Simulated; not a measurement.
# LaTiO₃ in the perovskite structure

The computed numbers are results of PBE with spin–orbit coupling (two-component spinors) in a plane-wave PAW code at 420 eV, Γ-centred 8×8×8 mesh, 0.05 eV Gaussian smearing. The datasets are the program's generated set soft_2.

```
La Ti O
1.0
     3.95365    0.00000    0.00000
     0.00000    3.95365    0.00000
     0.00000    0.00000    3.95365
La Ti O
1 1 3
Direct
  0.00000 0.00000 0.00000
  0.50000 0.50000 0.50000
  0.00000 0.50000 0.50000
  0.50000 0.50000 0.00000
  0.50000 0.00000 0.50000
```

The start was a prototype's sites filled with these elements; the Crystallography Open Database holds the compound in this structure. The ideal cubic cell shuts out tilts of the octahedra, which such structures often take.

Magnetic state: non-magnetic, site spin moments none.

The cell is relaxed to zero pressure at this level.

The cell has space group Pm-3m (read at 0.01 Å). In it the stress is 0.00, 0.00, 0.00, 0.00, 0.00, 0.00 GPa and the largest force component 0.000 eV/Å. Each change below starts from this cell, without further relaxation. Stress is in GPa, positive in compression, in the order xx, yy, zz, yz, xz, xy; energies are counted from the cell above and are free energies with the smearing's entropy, which match forces and stress in a metal.

Q: One atom was moved along a Cartesian axis, and these forces appeared. Which atom, and about how far?
```
atom  Fx (eV/Å)      Fy     Fz
 La1      0.000   0.295  0.000
 Ti2      0.000  -2.245  0.000
  O3      0.000   0.307  0.000
  O4      0.000   0.307  0.000
  O5      0.000   1.336  0.000
```

A: Atom 2 (Ti) is moved by 0.12 Å along y; the energy changes by 131.7 meV per cell.

Q: What stress follows from an engineering strain of 1 % in xy, atoms carried along?

A: 0.01, 0.01, 0.00, 0.00, 0.00, -0.31 GPa; the energy changes by 0.7 meV per cell.
The change of the stress over the strain gives a clamped-atom stiffness of about 31 GPa for this component.

The starting moments died out; a magnetic state reached from other starts isn't excluded. No antiparallel order was tried, and in such compounds it can hold moments and open a gap where a parallel start collapses.

Cost: 3 timed runs behind this (inputs of 5 atoms) took 38 to 61 s of wall time each, on 4 threads of Intel Xeon Platinum 8488C (Sapphire Rapids). Launch command: `dft run input.yaml --threads 4 --pin off --max-ram 8192MiB --backend cpu --events-out ev --progress --plain --runs-dir out`. The hosts were shared, and the program was a development build.
